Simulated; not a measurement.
input.yaml

```yaml
crystal:
  lattice:
    - [3.6216673812, 0.0, 0.0]
    - [-1.8108336906, 3.1364559562, 0.0]
    - [0.0, 0.0, 12.4391341992]
  atoms:
    - { symbol: Nd, position: [0.0, 1.0, 0.0], spin: 3.736 }
    - { symbol: Nd, position: [0.0, 0.0, 0.5], spin: 3.736 }
    - { symbol: Nd, position: [0.3333333333, 0.6666666667, 0.75], spin: -3.727 }
    - { symbol: Nd, position: [0.6666666667, 0.3333333333, 0.25], spin: -3.727 }
hamiltonian:
  xc: rpbe
  pseudopotentials:
    kind: paw
    paw:
      Nd: "pseudopotentials/Nd.paw"
basis:
  ecutwfc: 420
  fft_grid_basis: typed
kpoints:
  mp_grid: { grid: [13, 13, 4], shift: [0, 0, 0] }
magnetization:
  spin_polarized: true
scf:
  occupations: { method: fermi_dirac, width: 0.05 }
output:
  stress: true
```

and its output:

```
band count auto-derived: 59 (N_el = 56.0; filled up to band 28; 43 by the electrons, moments and atoms)
Engine: dft, x86_64-unknown-linux-gnu
Pseudopotentials: kind: paw
Pseudopotential: Nd, paw, valence charge 14, recommended cutoff 420 eV (normal) 
Functional definition: RPBE
  parameter kappa = 0.804
  parameter beta = 0.06672455060314922
  exchange = rpbe_x(kappa = kappa, mu = beta*pi^2/3)
  correlation = pbe_c(beta = beta)
Crystal: 4 atoms, lattice volume = 141.299 Å³
Basis set: ecut = 420 eV, 2741 PW (Γ)
Bands: 59, of which v1, the nominal top of the filled ones, is band 28 counted from 1 (27 counted from 0)
Symmetry: 24 space group operations
Space group: P63/mmc (ITA 194), of the structure as read, at distance tolerance 5.2e-5 Å
Magnetic group: BNS 194.263 (UNI 1493), of the structure as read, at distance tolerance 5.2e-5 Å
k-points: 63 of 676
Non-local potential: Nd, projectors of the file, l = 0: 3, l = 1: 2, l = 2: 2, l = 3: 3
PAW form: soft (Blöchl's): semilocal exchange-correlation on the pseudo side does not see the compensation charge
PAW frozen core: Nd, regenerated for the run's functional, and the local potential with it (the file was generated under x = pbe(κ = 0.804, μ = 0.2195149727645171), c = pbe(β = 0.06672455060314922))
PAW one-centre angular grid: Nd, 590 points (default); XC on 64 Gauss nodes
Initial density: superposition of atomic densities (chi_scale 0.1, normalization cell)
Starting moments: Σ|m| = 14.926 μB on 4 of 4 sites
Initial wavefunctions: pseudopotential atomic-orbital guess
Functional: x = rpbe, c = pbe(β = 0.06672455060314922)
iter 1 solved again at ethr=1.86e-4 eV; its pass at ethr=3.10e-3 eV (dr2=1.04e-1 eV) is discarded
SCF iter   1: F=—  HF=-29359.336589 eV  |F-HF|=—  |Δ(HF+E_count)|=         —  Δρ=5.09e-2 (↑5.08e-2 ↓5.09e-2)  dr2=1.07e-1  dr2_m=3.31e0  M=-0.055 μB ∫|m|=14.432 μB  β_m=0.30  ethr=1.86e-4  ⟨swp⟩=3.1  Hψ=33690  notcnv=0
Mixer restart at iter 1: flushing history
spin=Collinear: Kerker preconditioning applied to the charge; magnetization (m = ρ↑ − ρ↓) channel mixes plain (no charge-response kernel on spin).
SCF iter   2: F=—  HF=-29360.833698 eV  |F-HF|=—  |Δ(HF+E_count)|=         —  Δρ=3.74e-2 (↑3.74e-2 ↓3.73e-2)  dr2=3.42e-2  dr2_m=1.78e0  M=-0.058 μB ∫|m|=14.605 μB  β_m=0.30  ethr=1.86e-4  ⟨swp⟩=2.0  Hψ=14850  notcnv=0
...
Magnetization: -0.0492 μB (27.9754 up, 28.0246 down)
Absolute magnetization: 15.6630 μB (∫|ρ↑−ρ↓|, with the PAW one-centre terms)
Spin contamination: 7.4634 ħ² per cell (⟨S²⟩ above its minimum at these occupations)
Per-site moments (μB) at R_I (Å): [(3.6458236747337525, 1.4939377947505583), (3.64582367473375, 1.4939377947505583), (-3.663851273963867, 1.4939377947505583), (-3.663851273963867, 1.4939377947505583)]
Free energy (F): -29364.364875 eV
Harris-Foulkes:  -29364.364875 eV  (|F-HF|=6.38e-9)
Internal energy: -29364.272043 eV  (E = F + TS)
E sigma→0 (E₀):  -29364.318459 eV
Entropy (-TS):   -0.092833 eV (-23.208 meV/atom)
Fermi energy:    11.690588 eV
--- Per-component energies (eV) ---
  E_band       = -83.274487
  E_kinetic    = 1425.510941
  E_local      = -3115.461195  (includes V_loc(G=0)·N_el)
  E_nonlocal   = 215.245049
  E_hartree    = 1233.474602
  E_xc         = -890.832203
  E_vxc        = -958.322284  (∫ρ·V_xc dr)
  E_paw        = -23264.907448  (= ΣΔE_a)
  E_vpaw       = -117.196623  (= ΣTr[D̂ρ^β])
  E_aug_tail   = -0.000000  (compensation charges beyond the density's cutoff)
  E_ewald      = -4966.897083
  E_core_change = -0.404705  (= ΣΔE_core)
  E_smearing   = -0.092833  (= −TS)
  E_closure    = 0.000000  (closes the sum)
  Σ components = -29364.364875   (vs F -29364.364875, Δ=0.00e0)
--- Stress (GPa, compression-positive) ---
        1.871079       0.000000      -0.000000
        0.000000       1.871079       0.000000
       -0.000000       0.000000       1.661781
  P = ⅓ Tr σ = 1.8013 GPa (18.013 kbar)
--- Band table (eV; the first three rows and the last of 154) ---
  k-point 0 ↑: bands = ["-25.6630", "-25.6617", "-24.0218", "-24.0196", "-7.0989", "-6.9474", "-6.4551", "-6.4551", "-6.4532", "-6.4532", "-5.7026", "-5.5000", "-5.1288", "-5.1288", "-5.1261", "-5.1261", "8.0086", "9.0037", "9.8229", "10.1791", "11.2571", "11.2571", "11.2629", "11.2651", "11.2683", "11.2683", "11.3468", "11.4520", "12.2422", "12.2580", "12.3328", "12.3328", "12.3534", "12.3534", "12.4306", "13.0434", "13.2535", "13.3607", "13.3607", "13.3966", "13.3966", "13.4214", "13.5705", "13.6676", "13.7531", "13.7531", "13.7701", "13.7701", "13.9327", "13.9984", "14.1626", "14.1626", "14.4526", "14.4526", "14.5167", "14.5311", "14.5384", "14.5384", "14.5444"]
  k-point 1 ↑: bands = ["-25.6628", "-25.6618", "-24.0215", "-24.0200", "-7.0791", "-6.9724", "-6.4548", "-6.4548", "-6.4535", "-6.4535", "-5.6702", "-5.5274", "-5.1284", "-5.1284", "-5.1265", "-5.1265", "8.1098", "8.7706", "9.9636", "10.1691", "11.2587", "11.2587", "11.2633", "11.2648", "11.2667", "11.2667", "11.3671", "11.4412", "12.2415", "12.2552", "12.3356", "12.3356", "12.3502", "12.3502", "12.5516", "13.1035", "13.1345", "13.3665", "13.3665", "13.3917", "13.3917", "13.3967", "13.5720", "13.6263", "13.7579", "13.7579", "13.7759", "13.7759", "13.9333", "13.9667", "14.1939", "14.1939", "14.4277", "14.4277", "14.4784", "14.4784", "14.5173", "14.5285", "14.5480"]
  k-point 2 ↑: bands = ["-25.6623", "-25.6623", "-24.0207", "-24.0207", "-7.0283", "-7.0283", "-6.4542", "-6.4542", "-6.4542", "-6.4542", "-5.5964", "-5.5964", "-5.1274", "-5.1274", "-5.1274", "-5.1274", "8.3911", "8.3911", "10.1140", "10.1140", "11.2627", "11.2627", "11.2627", "11.2627", "11.2640", "11.2640", "11.4092", "11.4092", "12.2480", "12.2480", "12.3427", "12.3427", "12.3427", "12.3427", "12.8466", "12.8466", "13.2568", "13.2568", "13.3795", "13.3795", "13.3795", "13.3795", "13.5818", "13.5818", "13.7720", "13.7720", "13.7720", "13.7720", "13.9392", "13.9392", "14.2926", "14.2926", "14.2926", "14.2926", "14.5081", "14.5081", "14.5081", "14.5081", "14.5223"]
  k-point 76 ↓: bands = ["-25.5337", "-25.5337", "-23.9198", "-23.9198", "-7.2057", "-7.1874", "-7.0558", "-7.0471", "-6.7911", "-6.7803", "-5.8996", "-5.8699", "-5.7514", "-5.7361", "-5.5308", "-5.4932", "10.8604", "10.9143", "11.0263", "11.1566", "11.2292", "11.2500", "11.3329", "11.3959", "11.5304", "11.5730", "11.6791", "11.7722", "11.8071", "11.8977", "12.1071", "12.1269", "12.1632", "12.1994", "12.2028", "12.3842", "12.3999", "12.5234", "12.5458", "12.9499", "13.2804", "13.4395", "13.5794", "13.6145", "13.6403", "13.6806", "13.7082", "13.7849", "14.1582", "14.1657", "14.3412", "14.3569", "14.3848", "14.4154", "14.4550", "14.4734", "14.7551", "14.8442", "15.7637"]
```

Open f shells have many self-consistent states, so the state found may not be the lowest.

Cost: the RPBE equation of state behind this (4 atoms in its input) needed 6.7 min of wall time on 4 threads (processor not recorded). The program was a development build.
